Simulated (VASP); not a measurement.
Li$_{2}$S in VASP 6.6.1, single-point calculation

INCAR

```
EDIFF = 1E-7
SIGMA = 0.01
LREAL = .FALSE.
LWAVE = .FALSE.
IBRION = -1
ISIF = 2
METAGGA = MBJ
NSW = 0
ENCUT = 520
PREC = Accurate
ALGO = Normal
NELM = 73
ISMEAR = 0
NBANDS = 13
LASPH = .TRUE.
LCHARG = .FALSE.
```

KPOINTS

```
KPOINTS created by Atomic Simulation Environment
0
Monkhorst-Pack
8 8 8
0 0 0
```

POSCAR

```
S  Li
 1.0000000000000000
    -0.0000000000000000    2.8452942294682249    2.8452942294682249
     2.8452942294682249    0.0000000000000000    2.8452942294682249
     2.8452942294682249    2.8452942294682249   -0.0000000000000000
 S   Li
   1   2
Cartesian
 -0.0000000000000000  0.0000000000000000  0.0000000000000000
  1.4226471147341122  1.4226471147341122  1.4226471147341122
  4.2679413442023364  4.2679413442023364  4.2679413442023364
```

The recommended PBE PAW datasets give the neutral cell 12 valence electrons.

Command

```
mpirun -np 1 vasp_std
```

**Question.** How does this run end, and what does it give?

**Answer.** It converged. Results: gap between bands v and c on the k mesh 5.02 eV; least direct gap on the k mesh 6.02 eV. Band v is the last that the valence electrons fill when counted band by band, and c is the next.

OSZICAR

```
N       E                     dE             d eps       ncg     rms          rms(c)
DAV:   1     0.872537680683E+02    0.87254E+02   -0.54023E+03  1560   0.905E+02
DAV:   2     0.368310529763E+02   -0.50423E+02   -0.47965E+02  1930   0.190E+02
DAV:   3     0.296456681660E+02   -0.71854E+01   -0.71292E+01  3025   0.465E+01
DAV:   4     0.295041058443E+02   -0.14156E+00   -0.14153E+00  1991   0.946E+00
DAV:   5     0.295012849616E+02   -0.28209E-02   -0.28208E-02  2514   0.107E+00    0.878E+00
DAV:   6     0.290778600327E+02   -0.42342E+00   -0.34279E+00  1945   0.143E+01    0.939E+00
DAV:   7     0.296211131094E+02    0.54325E+00   -0.67735E-01  2325   0.553E+00    0.963E+00
DAV:   8     0.294800384049E+02   -0.14107E+00   -0.15042E-01  1841   0.293E+00    0.734E+00
DAV:   9     0.327858495605E+02    0.33058E+01   -0.17691E+00  1600   0.783E+00    0.139E+01
DAV:  10     0.315209776631E+02   -0.12649E+01   -0.33769E+00  2233   0.129E+01    0.133E+01
...
DAV:  60     0.318884519804E+02   -0.55810E-05   -0.19785E-11   780   0.357E-05    0.247E-05
DAV:  61     0.318884512914E+02   -0.68899E-06   -0.12232E-11   780   0.282E-05    0.334E-05
DAV:  62     0.318884492485E+02   -0.20430E-05   -0.32284E-12   780   0.157E-05    0.103E-05
DAV:  63     0.318884478967E+02   -0.13518E-05   -0.51021E-12   780   0.138E-05    0.527E-06
DAV:  64     0.318884472285E+02   -0.66825E-06   -0.14522E-12   780   0.793E-06    0.107E-06
DAV:  65     0.318884469699E+02   -0.25851E-06   -0.10843E-12   780   0.561E-06    0.143E-06
DAV:  66     0.318884467506E+02   -0.21934E-06   -0.37737E-13   780   0.348E-06    0.368E-06
DAV:  67     0.318884468857E+02    0.13506E-06   -0.10752E-12   780   0.228E-06    0.161E-06
DAV:  68     0.318884468364E+02   -0.49255E-07    0.93199E-13   780   0.138E-06
   1 F= 0.31888447E+02 E0= 0.31888447E+02  d E =-.250834-156
```

Standard output (part)

```
POSCAR found type information on POSCAR S Li
 POSCAR found :  2 types and       3 ions
 LDA part: xc-table for (None), standard interpolation
 POSCAR, INCAR and KPOINTS ok, starting setup
 WAVECAR not read
 entering main loop
```

The shifted mesh misses Γ, so a band edge there is missed. The MBJ potential has no energy functional, so only its levels carry meaning.

On sound settings r²SCAN gives a gap of 3.86 eV on its mesh and a pressure of -0.1 GPa for the intended cell.

Run time: the VASP run behind this (3 atoms in its input) needed 3.5 min on one MPI rank of Intel Xeon Platinum 8488C. The host was shared with other jobs, which can slow a run.
